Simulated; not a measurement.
Relaxing an invented InP structure

Level of theory: DFT PBE, scalar-relativistic, plane waves, PAW. Cutoff 420 eV, Gaussian smearing, Γ-centred meshes. Cell and atoms relax first on a coarse mesh and then on a finer one. In between, the cell is made exact in the group found at 0.06 Å. In metals the finer mesh still leaves noise of several meV/atom or more. The steps can't lower the symmetry of their start. No spin polarisation.

A trial structure of InP was built thus: close-packed anion layers stacked ABABC, with sites between them filled layer by layer (P-3m1, No. 164) (elements of the layers in order: P P P P P). Its size is a rough estimate.

Space group P-3m1 (No. 164). a = 3.739 Å, b = 3.739 Å, c = 15.402 Å, α = 90.00°, β = 90.00°, γ = 120.00°
```csv
atom,site,symmetry,x,y,z
In,2c,3m.,0.0000,0.0000,0.8000
In,1a,-3m.,0.0000,0.0000,0.0000
In,2d,3m.,0.3333,0.6667,0.4000
P,2d,3m.,0.3333,0.6667,0.7000
P,2d,3m.,0.6667,0.3333,0.9000
P,1b,-3m.,0.0000,0.0000,0.5000
```

The zero of energy is the elements' standard structures at the same level; no fitted shifts are applied. The references include black phosphorus.

Q: Where does the relaxation end?

A: The symmetry stays P-3m1 (No. 164). The volume per atom grows by 14.7 %, from 18.7 to 21.4 Å³. The shortest distance goes from 2.65 Å (In–P) to 2.74 Å (In–P). The energy falls by about 0.11 eV/atom (the start's value is from the coarse mesh). Conventional cell: a = 3.896 Å, c = 16.276 Å. Around In on a site of symmetry 3m lie 6 P at 2.74–2.81 Å; around In on a site of symmetry -3m lie 6 P at 2.78 Å; In on a second site of symmetry 3m is surrounded by 6 P at 2.76–2.79 Å; P on a site of symmetry 3m has 6 In at 2.74–2.79 Å; P on a second site of symmetry 3m has 6 In at 2.78–2.81 Å; 1 more site not described.

```
CELL_PARAMETERS angstrom
3.89609 0.00000 0.00000
-1.94804 3.37411 0.00000
0.00000 0.00000 16.27589
ATOMIC_POSITIONS crystal
In 0.00000 0.00000 0.79561
In 0.00000 0.00000 0.00000
In 0.00000 0.00000 0.20439
In 0.33333 0.66667 0.40196
In 0.66667 0.33333 0.59804
P 0.33333 0.66667 0.69909
P 0.66667 0.33333 0.89915
P 0.33333 0.66667 0.10085
P 0.66667 0.33333 0.30091
P 0.00000 0.00000 0.50000
```

Q: Give its energy and gap.

A: The formation energy is +0.03 eV/atom and the gap on the 12×12×4 mesh of the 10-atom cell is 0 eV (a metal).

The formation energy is too near zero to say whether this cell lies below the elements.

The last run used Gaussian smearing of 0.10 eV. The k mesh leaves some 4 meV/atom of noise in the energy of each metallic cell. The reference form of P is held partly by dispersion forces, which this level lacks. A later test with randomly moved atoms came back to the same energy, though modes that don't fit the test's cell weren't probed.

Wall-clock times with 10 atoms in the input, where recorded: PBE single point, 3.8 s; PBE cell relaxation (2 runs), 25 s to 3 min each. They ran on one thread of Intel Xeon Platinum 8488C (Sapphire Rapids). Launch command: `dft run input.yaml --threads 1 --pin off --max-ram 2560MiB --backend cpu --events-out ev --progress --plain --runs-dir out`. This isn't a like-for-like benchmark. The hosts were shared, and the program was a development build.
